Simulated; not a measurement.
A crystal relaxed with r2SCAN in a plane-wave code has space group Amm2 (No. 38) and a = 3.159 Å, b = 6.317 Å, c = 8.927 Å.

| atom | site | x | y | z |
| --- | --- | --- | --- | --- |
| Al | 2a | 0.0000 | 0.5000 | 0.5003 |
| Ga | 4e | 0.5000 | 0.2504 | 0.7500 |
| Ga | 2a | 0.0000 | 0.5000 | 0.9997 |
| Xx | 2b | 0.5000 | 0.5000 | 0.6197 |
| Xx | 4d | 0.0000 | 0.2448 | 0.8777 |
| Xx | 2b | 0.5000 | 0.5000 | 0.1249 |

The r2SCAN gap is direct at Γ: 2.69 eV. The PBE gap is direct at Γ: 2.24 eV. Meshes: r2SCAN 8×6×6, PBE 8×6×6. r2SCAN's ε∞ is 5.1 along all three axes, to this precision.

Problem. Which element is Xx?
A. Bi
B. N
C. As
D. P

Solution. B. Xx is N: AlGa3N4, ordered on the zincblende lattice (Amm2) with 8 atoms a cell. Al is surrounded by 4 N at 1.89–1.91 Å; Ga is surrounded by 4 N at 1.94–1.96 Å; Ga is surrounded by 4 N at 1.94–1.95 Å; N is surrounded by 2 Al at 1.91 Å and 2 Ga at 1.96 Å; N is surrounded by 1 Al at 1.89 Å and 3 Ga at 1.95 Å; N is surrounded by 4 Ga at 1.94 Å.

Values at 0 K without nuclear motion; spin polarisation is off, and the phase may be a hypothetical one.

For a response run the program warns that the ground state's bands aren't all converged, so ε∞ carries an extra error.

Time and hardware: 5 timed runs behind this (inputs of 8 atoms) needed 14 to 70 s of wall time each (median 43 s), on 2 threads of AMD EPYC 7R13 (Zen 3), plus one NVIDIA H100 GPU for one of the runs. Of these: PBE band structure, 14 s on 2 threads; PBE relaxation, 58 s on 2 threads. Each time covers all that its run computed. The hosts were shared, and the program was a development build.
